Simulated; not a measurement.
## CmN in the rocksalt structure

Method: PBEsol, scalar-relativistic; collinear spin; PAW, 420 eV, 10×10×10 k-mesh, Gaussian smearing of 0.05 eV. The datasets are the program's generated set soft_2.

```
Cm N
1.0
     0.00000    2.47135    2.47135
     2.47135    0.00000    2.47135
     2.47135    2.47135    0.00000
Cm N
1 1
Direct
  0.50000 0.50000 0.50000
  0.00000 0.00000 0.00000
```

The cell was built from a prototype; rock salt is the usual structure of such lanthanide and actinide compounds.

Magnetic state: ferromagnetic, site spin moments Cm 6.30; N -0.13 μB.

Which orbitals carry the states at the Fermi level, and how many states are there?

Within 0.1 eV of it: Cm 6d 42 %, Cm 5f 31 %, N 2p 26 % (shares among the projected shells). The density of states at the Fermi level is about 0.5 states/eV per cell, averaged over 0.3 eV.

Density of states (tetrahedra, averaged over 0.3 eV; states/eV per cell of 2 atoms; energy in eV from the Fermi level):

```
E (eV)   DOS
 -6.10   0.0
 -5.80   0.0
 -5.50   0.2
 -5.20   0.4
 -4.90   0.8
 -4.60   1.1
 -4.30   1.2
 -4.00   1.0
 -3.70   2.2
 -3.40   3.1
 -3.10   2.9
 -2.80   2.1
 -2.50   4.7
 -2.20  10.6
 -1.90   6.3
 -1.60   2.8
 -1.30   1.6
 -1.00   0.9
 -0.70   0.6
 -0.40   0.5
 -0.10   0.5
  0.20   0.5
  0.50   1.2
  0.80   1.3
  1.10   2.2
  1.40   5.5
  1.70   7.0
```

Formal charges Cm³⁺, N³⁻ leave Cm³⁺ with an open 5f⁷ shell. Exchange should fill one spin channel of a half-filled shell and leave an insulator, so a metal points to the functional or the structure. The run still finds no gap: within 0.1 eV of the Fermi level the projected states are 42 % Cm 6d, 31 % Cm 5f, 26 % N 2p.

Hund's first rule gives Cm³⁺ with 7 f electrons 7 unpaired spins, a spin moment of 7 μB; the run has 6.30 μB on Cm (atomic spheres) and 7.09 f electrons on orthogonalised orbitals. The moment is close to the ion's, so in this run the shell is localised and nearly fully polarised.

Without a U the 5f levels of Cm lie too near the Fermi level, so their share of the states there, and what hangs on it, is overstated. Scalar-relativistic only: spin–orbit splittings of the heavy atoms' levels are missing. Site moments are of spin, integrated over atomic spheres. No antiparallel order was tried.

Run time: the run behind this (2 atoms in its input, 2 SCF iterations) needed 2.6 s (wall time) on 4 threads (processor not recorded). The program was a development build.
